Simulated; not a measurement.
## Two runs on LuN

The structure comes from a relaxation in the same program, started in the rocksalt type. Whether it is a known phase or the ground state wasn't checked. The listed cell was then made from it by scaling, straining or moving an atom.

First run: DFT, PBE, all-electron PAW with datasets made for the crystal, scalar-relativistic.

Command: `dft run input.yaml --threads 1 --pin off --max-ram 2048MiB --backend cpu --events-out ev --progress --plain --runs-dir out` The run took 11 s on 1 thread of Intel(R) Xeon(R) Platinum 8488C (Sapphire Rapids), on a shared host.

```yaml
crystal:
  lattice:
    - [0.0, 2.4274831965, 2.4274831965]
    - [2.4274831965, 0.0, 2.4274831965]
    - [2.4274831965, 2.4274831965, 0.0]
  atoms:
    - { symbol: Lu, position: [0.0, 0.0, 0.0] }
    - { symbol: "N", position: [0.5, 0.5, 0.5] }
kpoints:
  mp_grid: { grid: [12, 12, 12] }
scf:
  occupations: { method: fermi_dirac, width: 0.05 }
hamiltonian:
  xc: pbe
  pseudopotentials: { kind: all_electron, datasets: crystal }
output:
  forces: true
  stress: true
  eigenvalues: true
  efg: { contact_densities: true }
```

Result: converged; pressure -8.75 GPa; gap on the k mesh 0.09 eV; 10 SCF iterations.

No spin–orbit coupling, which matters for the heavy atoms here.

The input is then changed:

```diff
@@ -10,5 +10,5 @@
   mp_grid: { grid: [12, 12, 12] }
 scf:
-  occupations: { method: fermi_dirac, width: 0.05 }
+  occupations: { method: gaussian, width: 0.1 }
 hamiltonian:
   xc: pbe
@@ -19,3 +19,5 @@
   eigenvalues: true
   efg: { contact_densities: true }
+basis:
+  xc_grid: 3
```

Predict the outcome of the changed run.

It converged; energy at zero smearing 0.0 meV/atom from the first run; pressure -8.74 GPa; gap on the k mesh 0.09 eV; 10 SCF iterations.
